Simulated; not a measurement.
Method: DFT PBE, scalar-relativistic, plane waves, PAW. Settings: cutoff 420 eV, Γ-centred meshes spaced at most about 0.3 Å⁻¹, and about 0.25 Å⁻¹ or finer for metals (2π included), Gaussian smearing. No spin polarisation.

These are static total energies at zero pressure.

Task: Which of these relaxed structures of ZrGe5 is the lowest in energy?
A.

```xyz
6
Lattice="5.1514 0.0000 0.0000 -2.5757 4.4613 0.0000 0.0000 0.0000 4.9172" Properties=species:S:1:pos:R:3 pbc="T T T"
Zr    0.0000    0.0000    0.0000
Ge    3.5424    0.0000    2.4586
Ge   -1.7712    3.0678    2.4586
Ge    0.8045    1.3935    2.4586
Ge    0.0000    2.9742    0.0000
Ge    2.5757    1.4871    0.0000
```

B.

```xyz
6
Lattice="5.3361 0.0000 0.0000 -2.6681 4.6212 0.0000 0.0000 0.0000 4.9517" Properties=species:S:1:pos:R:3 pbc="T T T"
Zr    0.0000    0.0000    0.0000
Ge    2.6681    0.0000    2.4759
Ge    1.3340    2.3106    2.4759
Ge   -1.3340    2.3106    2.4759
Ge    0.0000    3.0808    0.0000
Ge    2.6681    1.5404    0.0000
```

C.

```xyz
6
Lattice="3.1450 0.0000 0.0000 -1.5725 2.7236 0.0000 0.0000 0.0000 13.7746" Properties=species:S:1:pos:R:3 pbc="T T T"
Zr    0.0000    0.0000    0.0000
Ge    1.5725    0.9079   11.5080
Ge    0.0000    0.0000    9.2455
Ge    1.5725    0.9079    6.8873
Ge    0.0000    0.0000    4.5290
Ge    1.5725    0.9079    2.2666
```

D.

```xyz
6
Lattice="5.9033 0.0000 0.0000 0.0000 5.9033 0.0000 0.0000 0.0000 5.3229" Properties=species:S:1:pos:R:3 pbc="T T T"
Zr    2.9516    2.9516    2.6615
Ge    1.7648    0.0000    2.6615
Ge    4.1385    0.0000    2.6615
Ge    0.0000    1.7648    2.6615
Ge    0.0000    4.1385    2.6615
Ge    2.9516    2.9516    0.0000
```

Result: A. The next of these, C, lies 140 meV/atom higher. Forms: A P-62m; C P-6m2; B CaCu5 type, P6/mmm; D P4/mmm. Counting Ge atoms around Zr (those within 1.25 times the shortest such distance or 1.15 times the sum of covalent radii, 1.27 where that leaves under three; a plus sign parts nearer from farther groups): A has Zr 12; C has Zr 6; B has Zr 6+12; D has Zr 2+8. D holds Ge–Ge nets (shortest 2.37 Å) (bonds between like non-metal atoms; other contacts aren't counted). All come from invented guesses.

Cells relaxed within their symmetry can be saddle points. Some candidate types were left out of the draw beforehand, so a known form may be missing.
